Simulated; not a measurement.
## A Na vacancy and a F vacancy, 5.18 Å apart on the ideal sites in rocksalt NaF, 62 atoms, charge 0

All numbers come from an electronic-structure code (PAW, plane waves, no spin–orbit coupling) at the single k point (¼, ¼, ¼) without its symmetry partners. The atoms were relaxed with PBEsol in a fixed cell; other functionals are single points on those atoms unless said otherwise. The valence top and gap of the host come from its small cell on a dense mesh, with the band extrema sought between the mesh points, lined up by the mean potential, PBEsol gap 6.20 eV, HSE06 gap 8.50 eV.

Cell: a = 9.260 Å, b = 9.260 Å, c = 9.260 Å, α = 90.00°, β = 90.00°, γ = 90.00°.

Nearest atoms after relaxation, from the placed atom (for vacancies from the middle of the vacant sites): Na at 1.10 Å, F at 1.11 Å, F at 2.55 Å, F at 2.55 Å, Na at 2.55 Å, Na at 2.55 Å, F at 2.67 Å, Na at 2.68 Å.

Chemical potentials μ are those of reference phases of the elements at zero temperature by the same functional (the usual solids, diamond for C, grey Sn, and the molecules H2, N2, O2, F2, Cl2, Br2 and S8).

| functional | E(defect) − E(host) − Σ nμ + q·E_VBM (eV) | monopole (eV) | alignment (eV) | formation energy at E_F = VBM (eV) | moment (μB) | wall time, shared host |
| --- | --- | --- | --- | --- | --- | --- |
| PBEsol | 7.30 | 0.00 | 0.00 | 7.30 | 0 (no spin) | 28 s on 7 threads of Neoverse-V2 (relaxation) |
| HSE06 | 7.55 | 0.00 | 0.00 | 7.55 | 0 (no spin) | 3.8 min on 7 threads of Neoverse-V2 |

HSE06 one-electron levels near the gap (the ten most localised at most), from the host's valence top:

```tsv
level (eV)	spin	filling	atoms sharing it	element of the atom with most weight
-0.13	both	2.00	8.3	F
-0.11	both	2.00	7.8	F
-0.08	both	2.00	7.5	F
-0.03	both	2.00	7.0	F
-0.02	both	2.00	5.4	F
-0.01	both	2.00	5.8	F
0.01	both	2.00	7.6	F
0.07	both	2.00	7.6	F
0.12	both	2.00	4.5	F
0.20	both	2.00	4.4	F
```

All elements are taken at their own reference at once; growth conditions shift these energies, within the limits that competing phases set.

One k point and a cell of this size can leave errors of several tenths of an eV in such numbers.
